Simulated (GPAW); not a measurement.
Crystal: HgS.

```
Hg S
1.0
     3.84237    0.00000    0.00000
    -1.92118    3.32759    0.00000
     0.00000    0.00000    3.49178
Hg S
1 1
Cartesian
  0.0000 0.0000 0.0000
  0.0000 2.2184 1.7459
```

The cell was built by a generator and needn't be a form met in nature.

Base run:

| Quantity | Value |
| --- | --- |
| Program | GPAW 26.7.0 |
| Functional | revPBE |
| Potentials or basis | the program's PAW data sets (release 1.2.1) made for this functional |
| Cutoff | 600 eV |
| Basis | pw |
| k mesh | 8 × 8 × 8 |
| Occupations | fermi-dirac, width 0.05 eV |
| Spin | no spin polarisation |

Its results: pressure 2.1 GPa.

Q: The run is repeated on the same cell with these changes: functional from revPBE to RPBE. What comes out?

A: Pressure 2.8 GPa.

Wall-clock times with 2 atoms in the input: revPBE band structure, 60 s; RPBE band structure, 61 s. They ran on one thread of Arm Neoverse V1. The times give a sense of scale, and aren't a controlled comparison. The hosts were shared with other jobs.
